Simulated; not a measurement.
## Calculated S-33 NMR of the central transition for MoS2 under strain

Cell: a COD entry, relaxed with PBE at fixed cell and then changed (z compressed by 1 %, ions relaxed).

```yaml
crystal:
  lattice:
    - [1.58150, 0.91308, 6.06210]
    - [-1.58150, 0.91308, 6.06210]
    - [0.00000, -1.82616, 6.06210]
  atoms:
    - { symbol: Mo, position: [0.99999, 0.99999, 0.99999] }
    - { symbol: S, position: [0.24749, 0.24749, 0.24749] }
    - { symbol: S, position: [0.41922, 0.41922, 0.41922] }
```

Atom numbers follow the list; atoms alike are taken as one site, whose name carries the number of the first.

Level of theory: DFT, PBE, plane waves and PAW, scalar-relativistic, collinear spin, 420 eV cutoff, Γ-centred 16×16×16 k-points, Fermi–Dirac smearing 0.02 eV. Start moments as typed (μB): 2 on each Mo, none on the rest.

S-33 has I = 3/2 and Q = -69.40 mb (Pyykkö 2018); at 35.2 T its Larmor frequency is ν₀ = 115.2 MHz. Only the quadrupole interaction is simulated: positions count from each site's isotropic chemical shift, and shift anisotropy, dipolar and J coupling are left out.

(1) What does the S-33 spectrum (static powder) show for each site?

Answers

(1) 

```csv
site,first shell,C_Q (MHz),η,P_Q (MHz),δ_QIS (ppm),breadth (kHz)
S2,3 Mo at 2.40 Å,8.87,0.00,8.87,-148,88.9
S3,3 Mo at 2.40 Å,8.51,0.00,8.51,-136,81.8
```

δ_QIS = −(ν_Q²/30ν₀²)[I(I+1) − 3/4](1 + η²/3) × 10⁶ ppm with ν_Q = 3|C_Q|/[2I(2I−1)]; it falls as 1/B₀² in ppm, and the breadth as 1/B₀ in kHz.

An axis of threefold or higher order runs through S2 and S3, so V_zz lies along it and η is zero.

Without spin–orbit coupling (the program notes it for Mo) the gradients can shift by some per cent, and by up to a factor of two, as the program warns. The start moments die out, and the run ends without spin.

Timing: the run behind this (3 atoms in its input) took 4.1 min of wall time on one thread of Intel Xeon Platinum 8488C (Sapphire Rapids), with a peak memory of 1.2 GiB. Launch command: `dft run input.yaml --threads 1 --pin off --max-ram 3072MiB --backend cpu --events-out ev --progress --plain --runs-dir out`. The host was shared with other jobs. The program was a development build.
